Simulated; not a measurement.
# linear Sb chain: one chain at several levels of theory, part 2 of 4

Aim: how far do the period, the moment and the conductance of the linear Sb chain depend on the functional, the datasets and spin-orbit coupling, and at what cost?

DFT PBE, plane waves, PAW; relaxation of a chain's period (the session's first sound run).

So far. Step 2 (The relaxed wire, level PBE, cutoff 420 eV): The cell's length comes to 2.736 Å with no moment.

### Step 3. Bands of the perfect wire, level PBE, cutoff 420 eV

This step: DFT PBE, plane waves, PAW; channels and complex bands of a perfect chain.

At the relaxed period the Bloch states of the perfect chain are found at each energy: those that move forward count the open channels, and those that decay describe how a disturbance dies away inside the wire itself. An energy step of 0.035 eV is under the 0.039 eV that the program asks for its thermal average at 300 K.

The input, input.yaml:

```yaml
crystal:
  lattice:
    - [7.5, 0.0, 0.0]
    - [0.0, 7.5, 0.0]
    - [0.0, 0.0, 2.7359192803]
  atoms:
    - { symbol: Sb, position: [0.5, 0.5, 0.0] }
kpoints:
  mp_grid: { grid: [1, 1, 30] }
  band_path: { path: ["Γ", Z], npoints: 60 }
scf:
  occupations: { method: fermi_dirac, width: 0.05 }
hamiltonian:
  xc: pbe
output:
  transmission:
    e_range: [-2, 2]
    de: 0.035
    kmesh: [1, 1]
    reduced_basis: true
    leads: [[0, 0]]
  dos: { projected: true, e_range: [-6, 4] }
  write_potential: true
  write_density: true
  volumetric_format: npy
  elf: true
```

Command:

```bash
dft run input.yaml --threads 4 --pin off --max-ram 8192MiB --backend cpu --events-out ev --progress --plain --runs-dir out
```

Numbers of over 12 decimals in the logs are rounded to 6 here.

What it wrote:

```text
[...]
Crystal: 1 atoms, lattice volume = 153.895 Å³
Basis set: ecut = 420 eV, 3057 PW (Γ)
Bands: 12, of which v1, the nominal top of the filled ones, is band 8 counted from 1 (7 counted from 0)
Symmetry: 16 space group operations
[...]
k-points: 16 of 30
[...]
SCF iter   1: F=—  HF=-6483.326384 eV  |F-HF|=—  |Δ(HF+E_count)|=         —  Δρ=1.80e-3  dr2=9.67e-3  ethr=1.77e-3  ⟨swp⟩=6.4  Hψ=1384  notcnv=0
[...]
SCF iter   6: F=-6483.322953 eV  HF=-6483.322953 eV  |F-HF|=2.29e-10  |Δ(HF+E_count)|=   2.24e-8  Δρ=3.56e-7  dr2=1.66e-10  ethr=5.41e-10  ⟨swp⟩=3.1  Hψ=865  notcnv=0
SCF 1 converged in 6 iterations: F = -6483.322953 eV  dr2 = 1.66e-10
[...]
NSCF: frozen V_eff on 61 k-points
transmission: 4 of 24 steps passed
transmission: 8 of 24 steps passed
[...]
transmission: 24 of 24 steps passed
WARN: The output density's exchange-correlation potential varies sharply where the density is thin. Do not read a vacuum level from v_tot or v_xc, or from such a field of the output density. On a cell that repeats whose density bears no net charge and no dipole along the vacuum's axis use v_es (v_loc + v_h of the components); under efield.dipole_correction with no amplitude use v_es + v_field, which holds any externa [...]
SCF converged after 6 iterations
Free energy (F): -6483.322953 eV
[...]
Internal energy: -6483.319641 eV  (E = F + TS)
E sigma→0 (E₀):  -6483.321297 eV
Entropy (-TS):   -0.003312 eV (-3.312 meV/atom)
Fermi energy:    -2.002983 eV
[...]
--- Band table (eV; the first three rows and the last of 16) ---
  k-point 0: bands = [... 4 lower, -30.6011, -12.3146, -3.6455, -3.6455, 1.2831, 2.6866, 3.9032, 4.5979]
  k-point 1: bands = [... 4 lower, -30.6031, -12.2920, -3.6216, -3.6216, 1.3046, 2.7084, 3.9246, 4.6203]
  k-point 2: bands = [... 4 lower, -30.6088, -12.2241, -3.5499, -3.5499, 1.3692, 2.7740, 3.9886, 4.6876]
  k-point 15: bands = [... 4 lower, -30.4899, -7.6484, -6.0399, 0.0154, 0.0154, 4.2545, 4.2545, 6.1295]
--- Transmission ---
  basis      : 497 plane waves across, 4 finite elements along
  points     : 1, standing for a mesh of 1 x 1
  filling    : by the input's occupations and mesh, since the crystals that have channels conduct as metals do. If one of these is a semiconductor, that mesh has misplaced its level
  energies   : 115 from -2.000000 to 1.990000 eV about the Fermi level, 0.035000 eV apart; the leads are filled to 0.000000 eV, and channels, transmission and decay are at -0.005000 eV
  crystal 0  : Sb1, at the sites [0, 0], period 2.7359 Å: whole cells are its period
    offset         : up to 0.0000 Å between an atom of the period and one for which it stands
    filled         : 12.3 meV under the level at which it is neutral
    channels       : 3.000000e0 a spin
    conductance    : 4.1323e14 S/m² at 300 K; may be off by some 0.0 % by where its bands' edges are placed, 0.0 % from the distance to neutral
```

It took 12 s on 4 threads of Arm Neoverse V1, shared host; peak memory 0.48 GiB.

This step gave:

```yaml
energy_at_zero_smearing: -6483.3213 eV
channels_at_the_energy_nearest_the_fermi_level_one_spin: 3
conductance_of_the_lead_as_this_run_defines_it: 3.000 G₀
band_gap: 0 eV
```

The open channels of the lead, one spin by energy, zero at the Fermi level:

energy (eV), open channels of the lead, one spin and a bar from the least value:
```
   -2.000       1.00 
   -1.895       1.00 
   -1.790       1.00 
   -1.685       1.00 
   -1.615       3.00 ##############################
   -1.510       3.00 ##############################
   -1.405       3.00 ##############################
   -1.300       3.00 ##############################
   -1.195       3.00 ##############################
   -1.090       3.00 ##############################
   -0.985       3.00 ##############################
   -0.915       3.00 ##############################
   -0.810       3.00 ##############################
   -0.705       3.00 ##############################
   -0.600       3.00 ##############################
   -0.495       3.00 ##############################
   -0.390       3.00 ##############################
   -0.285       3.00 ##############################
   -0.215       3.00 ##############################
   -0.110       3.00 ##############################
   -0.005       3.00 ##############################
    0.100       3.00 ##############################
    0.205       3.00 ##############################
    0.310       3.00 ##############################
    0.415       3.00 ##############################
    0.485       3.00 ##############################
    0.590       3.00 ##############################
    0.695       3.00 ##############################
    0.800       3.00 ##############################
    0.905       3.00 ##############################
    1.010       3.00 ##############################
    1.115       3.00 ##############################
    1.185       3.00 ##############################
    1.290       3.00 ##############################
    1.395       3.00 ##############################
    1.500       3.00 ##############################
    1.605       3.00 ##############################
    1.710       3.00 ##############################
    1.815       3.00 ##############################
    1.885       3.00 ##############################
```

The slowest values at each energy, most degenerate partners merged, listed up to 1.5 1/Å. Table of Im kz of the slowest decaying states by energy, zero at the Fermi level:

```csv
energy (eV),decay 1 (Å⁻¹),decay 2 (Å⁻¹),decay 3 (Å⁻¹),decay 4 (Å⁻¹)
-2.000,0.294,1.19,1.34,1.46
-1.790,0.189,1.17,1.32,1.45
-1.615,1.15,1.30,1.43,1.44
-1.405,1.12,1.28,1.41,1.42
-1.195,1.10,1.26,1.40,1.40
-0.985,1.07,1.23,1.38,1.38
-0.810,1.05,1.21,1.36,1.36
-0.600,1.02,1.19,1.34,1.34
-0.390,0.995,1.17,1.31,1.32
-0.215,0.971,1.15,1.30,1.31
-0.005,0.942,1.12,1.27,1.29
0.205,0.911,1.10,1.25,1.27
0.415,0.880,1.07,1.23,1.25
0.590,0.852,1.05,1.21,1.23
0.800,0.818,1.02,1.18,1.21
1.010,0.783,0.993,1.16,1.19
1.185,0.752,0.969,1.14,1.17
1.395,0.714,0.940,1.11,1.15
1.605,0.673,0.909,1.09,1.13
1.815,0.630,0.878,1.06,1.10
```

Electronic bands along the path, in eV, zero at the Fermi level:

```csv
point,band 6,band 7,band 8,band 9,band 10,band 11,band 12
Γ,-10.31,-1.64,-1.64,3.29,4.69,5.91,6.60
halfway,-9.02,-0.35,-0.35,2.17,4.54,5.92,7.11
Z,-5.65,-4.04,2.02,2.02,6.26,6.26,8.13
```

The electronic bands as a text plot (rows in eV, shown from -8.0 to 6.2 only):

```
    6.0 |****************         ******        ****
    5.4 |               **********        ******
    4.8 |***************   ***       *****
    4.2 |                    ********
    3.6 |******************** ***
    3.0 |                        ***
    2.4 |                           *
    1.8 |                            **                **********
    1.2 |                              **         *****
    0.6 |                                *********
    0.0 |                            *********
   -0.6 |                     *******         ***
   -1.2 |          ***********                   **
   -1.8 |**********                                **
   -2.4 |                                            ***
   -3.0 |                                               ***
   -3.5 |                                                  ***
   -4.1 |                                                     ***
   -4.7 |
   -5.3 |
   -5.9 |                                                  ******
   -6.5 |                                              ****
   -7.1 |                                          ****
   -7.7 |                                      ****
         Γ                                                      Z
```

Valence density in the ca plane at fractional y = 0.500, with atoms of Sb within 0.2 Å of it. It is the smooth field of the valence electrons, not physical close to the nuclei.

Ten steps, logarithmic in the rise over the least value, from '0' (0 e/Å³) to '9' (21 e/Å³), each cell a mean:
```
00000000000000
00000000000000
00000000000000
00000000000000
00000000000000
00000000000000
00000000000000
11111000001111
22221111111222
55432211122345
88653222223568
99864222224689
98753222223578
66532211122356
33222111112223
11111100011111
00000000000000
00000000000000
00000000000000
00000000000000
00000000000000
00000000000000
00000000000000
00000000000000
```
Columns run along c (2.7 Å), rows up along a (7.5 Å). Atoms in or near the plane, at fractional coordinates: Sb at (0.00, 0.50).

ELF in the ca plane at fractional y = 0.500, with atoms of Sb within 0.2 Å of it. It is the smooth field of the valence electrons, not physical close to the nuclei.

Ten even steps from '_' (0.00) to '@' (0.67), each cell a mean:
```
____________________________
____________________________
....______________________..
::::::::..............::::::
++++====--::::..::::--====++
%%%%##**++==------==++**##%%
@@@@@@%%##**======**##%%@@@@
%%@@@@@@%%##**++**##%%@@@@@@
******########**########****
----==++++**######**++++==--
____..--==++**##**++==--..__
______::==++**##**++==::____
______::==++**##**++==::____
..::--==++****##****++==--::
++++++****####**####****++++
##%%%%%%%%##******##%%%%%%%%
@@@@@@@@%%**++++++**%%@@@@@@
@@%%%%##**==------==**##%%%%
******++==--::::::--==++****
------::::..........::::----
........______________......
____________________________
____________________________
____________________________
```
Columns run along c (2.7 Å), rows up along a (7.5 Å). Atoms in or near the plane, at fractional coordinates: Sb at (0.00, 0.50).

Electrostatic potential energy in the ca plane at fractional y = 0.500, with atoms of Sb within 0.2 Å of it. With pseudopotentials it is smooth inside the atoms' cores, unlike the true potential.

Values in eV, 24 rows by 14 columns, each cell a mean:
```
  3   3   3   3   3   3   3   3   3   3   3   3   3   3
  3   3   3   3   3   3   3   3   3   3   3   3   3   3
  3   3   3   3   3   3   3   3   3   3   3   3   3   3
  3   3   3   3   3   3   3   3   3   3   3   3   3   3
  2   2   2   2   3   3   3   3   3   3   3   2   2   2
  2   2   2   2   2   2   2   2   2   2   2   2   2   2
  0   0   1   1   1   2   2   2   2   2   1   1   1   0
 -5  -4  -3  -2  -1   0   1   1   1   0  -1  -2  -3  -4
-17 -16 -13  -9  -5  -3  -1  -1  -1  -3  -5  -9 -13 -16
-28 -28 -26 -22 -15  -8  -4  -3  -4  -8 -15 -22 -26 -28
-28 -29 -29 -28 -24 -15  -8  -6  -8 -15 -24 -28 -29 -29
-27 -27 -29 -29 -27 -19 -10  -7 -10 -19 -27 -29 -29 -27
-28 -28 -29 -29 -25 -17  -8  -6  -8 -17 -25 -29 -29 -28
-29 -29 -28 -25 -19 -11  -5  -4  -5 -11 -19 -25 -28 -29
-23 -22 -19 -14  -8  -4  -2  -1  -2  -4  -8 -14 -19 -22
 -8  -8  -6  -4  -2  -1   0   1   0  -1  -2  -4  -6  -8
 -1  -1  -1   0   1   1   2   2   2   1   1   0  -1  -1
  1   1   2   2   2   2   2   2   2   2   2   2   2   1
  2   2   2   2   2   3   3   3   3   3   2   2   2   2
  3   3   3   3   3   3   3   3   3   3   3   3   3   3
  3   3   3   3   3   3   3   3   3   3   3   3   3   3
  3   3   3   3   3   3   3   3   3   3   3   3   3   3
  3   3   3   3   3   3   3   3   3   3   3   3   3   3
  3   3   3   3   3   3   3   3   3   3   3   3   3   3
```
Columns run along c (2.7 Å; values clipped at the 3rd and 97th percentile), rows up along a (7.5 Å). Atoms in or near the plane, at fractional coordinates: Sb at (0.00, 0.50).

By hand: the program gives 4.1323 × 10^14 S/m² over the cell's cross-section of 56.25 Å² = 5.625 × 10^-19 m², so one cell conducts 2.324 × 10^-4 S. Divided by G0 = 2e²/h = 7.748 × 10^-5 S this is 3.00 G0, a resistance of 4.30 kΩ.

At the computed energy nearest the Fermi level there are 3 channels a spin, and the thermal average gives 3.00 G₀.

### Step 4. Relaxing the period, cutoff 500 eV

This step: DFT r2SCAN, plane waves, PAW; relaxation of a chain's period.

The relaxation is repeated under another functional. r2SCAN also reads the kinetic-energy density; it often gives larger moments and wider gaps than PBE, at a higher cost. Against the first PBE run of this kind, the cutoff is 500 eV against 420.

The input, input.yaml:

```yaml
crystal:
  lattice:
    - [7.5, 0.0, 0.0]
    - [0.0, 7.5, 0.0]
    - [0.0, 0.0, 2.5854]
  atoms:
    - { symbol: Sb, position: [0.5, 0.5, 0.0], spin: 0.3 }
magnetization:
  spin_polarized: true
kpoints:
  mp_grid: { grid: [1, 1, 31] }
scf:
  occupations: { method: fermi_dirac, width: 0.05 }
hamiltonian:
  xc: r2scan
relax:
  cell: { fix: [a, b, alpha, beta, gamma] }
  max_steps: 60
```

What it wrote:

```text
[...]
Crystal: 1 atoms, lattice volume = 145.429 Å³
Basis set: ecut = 500 eV, 3729 PW (Γ), exchange–correlation on 240×240×80 points (64 copies of the dense FFT grid, shifted against one another)
Bands: 12, of which v1, the nominal top of the filled ones, is band 8 counted from 1 (7 counted from 0)
Symmetry: 16 space group operations
[...]
0.191932       0.000000       0.000000
        0.000000       0.191932       0.000000
        0.000000       0.000000       0.002102
  P = ⅓ Tr σ = 0.1287 GPa (1.287 kbar)
--- Relaxed structure (5 steps of the walk, 5 accepted, 1 SCFs on fresh bases) ---
[...]
cell:  # Å, volume = 150.5427 Å³
    - [7.5, 0.0, 0.0]
    - [0.0, 7.5, 0.0]
    - [0.0, 0.0, 2.676314]
  atoms:
    - { symbol: Sb, position: [0.5, 0.5, 0.0] }
[key lines of the parts left out:]
SCF converged after 6 iterations
Magnetization: -0.0000 μB (7.5000 up, 7.5000 down)
Free energy (F): -6497.821835 eV
Fermi energy:    -2.068627 eV
```

It took 26 s on 4 threads; peak memory 0.74 GiB.

Relaxation path:

```csv
step,energy less that of the first step (eV),largest force component (eV/Å),pressure (GPa),volume (Å³)
1,0.0000,0.0000,1.22,145.43
2,-0.0441,0.0000,-0.07,152.52
3,-0.0473,0.0000,0.02,151.45
4,-0.0480,0.0000,0.20,150.08
5,-0.0483,0.0000,0.13,150.54
6*,-0.0484,0.0000,0.13,150.54
```

Relaxation steps marked * repeat the geometry before them on a plane-wave basis chosen anew for their cell, so energy and pressure can jump there.

```csv
cell as run,before,after,change
c (Å),2.585,2.676,+3.5 %
```

Final coordinates:

```xyz
1
Lattice="7.5000 0.0000 0.0000 0.0000 7.5000 0.0000 0.0000 0.0000 2.6763" Properties=species:S:1:pos:R:3
Sb    3.7500    3.7500    0.0000
```

The cell's length comes to 2.676 Å, -2.2 % against the first run, with no moment.

The cell grew by 3.5 % in its periodic edges.

### Step 5. The perfect wire, level r2SCAN, cutoff 500 eV

This step: DFT r2SCAN, plane waves, PAW; channels and complex bands of a perfect chain.

The channels are counted again under r2SCAN, at the period that it gave. Its window is narrower, to save time.

The input, input.yaml:

```yaml
crystal:
  lattice:
    - [7.5, 0.0, 0.0]
    - [0.0, 7.5, 0.0]
    - [0.0, 0.0, 2.6763141999]
  atoms:
    - { symbol: Sb, position: [0.5, 0.5, 0.0] }
kpoints:
  mp_grid: { grid: [1, 1, 30] }
  band_path: { path: ["Γ", Z], npoints: 60 }
scf:
  occupations: { method: fermi_dirac, width: 0.05 }
hamiltonian:
  xc: r2scan
output:
  transmission:
    e_range: [-0.7, 0.7]
    de: 0.035
    kmesh: [1, 1]
    reduced_basis: true
    leads: [[0, 0]]
  dos: { projected: true, e_range: [-6, 4] }
```

What it wrote:

```text
[...]
Crystal: 1 atoms, lattice volume = 150.543 Å³
Basis set: ecut = 500 eV, 3809 PW (Γ), exchange–correlation on 240×240×80 points (64 copies of the dense FFT grid, shifted against one another)
Bands: 12, of which v1, the nominal top of the filled ones, is band 8 counted from 1 (7 counted from 0)
Symmetry: 16 space group operations
[...]
k-points: 16 of 30
[...]
k-point 15: bands = [... 4 lower, -31.3009, -7.5264, -6.5430, 0.2498, 0.2498, 4.7173, 4.7173, 7.0262]
--- Transmission ---
  basis      : 593 plane waves across, 4 finite elements along
  points     : 1, standing for a mesh of 1 x 1
[...]
crystal 0  : Sb1, at the sites [0, 0], period 2.6763 Å: whole cells are its period
[...]
filled         : 15.1 meV under the level at which it is neutral
    channels       : 3.000000e0 a spin
[...]
[key lines of the parts left out:]
SCF converged after 6 iterations
Free energy (F): -6497.823488 eV
Fermi energy:    -2.059948 eV
```

Wall time 12 s (4 threads); peak memory 0.73 GiB; 41 s of CPU time.

At the computed energy nearest the Fermi level there are 3 channels a spin, and the thermal average gives 3.00 G₀.

### Step 6. Relaxing the period

This step: DFT LDA, plane waves, PAW; relaxation of a chain's period.

The relaxation is repeated under another functional. LDA has no gradient terms and tends to overbind, so it marks the short end of the likely bond lengths.

The input, input.yaml:

```yaml
crystal:
  lattice:
    - [7.5, 0.0, 0.0]
    - [0.0, 7.5, 0.0]
    - [0.0, 0.0, 2.5854]
  atoms:
    - { symbol: Sb, position: [0.5, 0.5, 0.0], spin: 0.3 }
magnetization:
  spin_polarized: true
kpoints:
  mp_grid: { grid: [1, 1, 31] }
scf:
  occupations: { method: fermi_dirac, width: 0.05 }
hamiltonian:
  xc: lda
relax:
  cell: { fix: [a, b, alpha, beta, gamma] }
  max_steps: 60
```

What it wrote:

```text
[...]
Crystal: 1 atoms, lattice volume = 145.429 Å³
Basis set: ecut = 420 eV, 2857 PW (Γ)
Bands: 12, of which v1, the nominal top of the filled ones, is band 8 counted from 1 (7 counted from 0)
Symmetry: 16 space group operations
[...]
k-points: 16 of 31
[...]
Starting moments: Σ|m| = 0.3 μB on 1 of 1 site
[...]
0.208572       0.000000       0.000000
        0.000000       0.208572       0.000000
        0.000000       0.000000       0.028906
  P = ⅓ Tr σ = 0.1487 GPa (1.487 kbar)
--- Relaxed structure (4 steps of the walk, 4 accepted, 1 SCFs on fresh bases) ---
[...]
cell:  # Å, volume = 149.2982 Å³
    - [7.5, 0.0, 0.0]
    - [0.0, 7.5, 0.0]
    - [0.0, 0.0, 2.654190]
  atoms:
    - { symbol: Sb, position: [0.5, 0.5, 0.0] }
[key lines of the parts left out:]
SCF converged after 4 iterations
Magnetization: 0.0000 μB (7.5000 up, 7.5000 down)
Free energy (F): -6334.330837 eV
Fermi energy:    -2.096022 eV
```

Run time: 6.1 s. Hardware: 4 threads; peak memory 0.37 GiB.

Relaxation path:

```csv
step,energy less that of the first step (eV),largest force component (eV/Å),pressure (GPa),volume (Å³)
1,0.0000,0.0000,0.87,145.43
2,-0.0217,0.0000,0.02,150.80
3,-0.0229,0.0000,0.08,150.07
4,-0.0233,0.0000,0.15,149.30
5*,-0.0235,0.0000,0.15,149.30
```

Relaxation steps marked * repeat the geometry before them on a plane-wave basis chosen anew for their cell, so energy and pressure can jump there.

```csv
cell as run,before,after,change
c (Å),2.585,2.654,+2.7 %
```

Final coordinates:

```cif
data_structure
_symmetry_space_group_name_H-M 'P 1'
_symmetry_Int_Tables_number 1
_cell_length_a 7.5000
_cell_length_b 7.5000
_cell_length_c 2.6542
_cell_angle_alpha 90.000
_cell_angle_beta 90.000
_cell_angle_gamma 90.000
_cell_volume 149.30
loop_
_atom_site_label
_atom_site_type_symbol
_atom_site_fract_x
_atom_site_fract_y
_atom_site_fract_z
_atom_site_occupancy
Sb1 Sb 0.50000 0.50000 0.00000 1
```

The cell's length comes to 2.654 Å, -3.0 % against the first run, with no moment.

The cell grew by 2.7 % in its periodic edges.

(Continued in part 3 of 4.)

[Logs are printed without paths, hosts, clocks, repeated set-up lines and the standing remarks that a program may print on its own settings, such as how far it seeks lower states.]

[Hosts, paths, dates, database ids (printed as entryN), source tags and the programs' standing remarks are cut or masked in the printed files.]
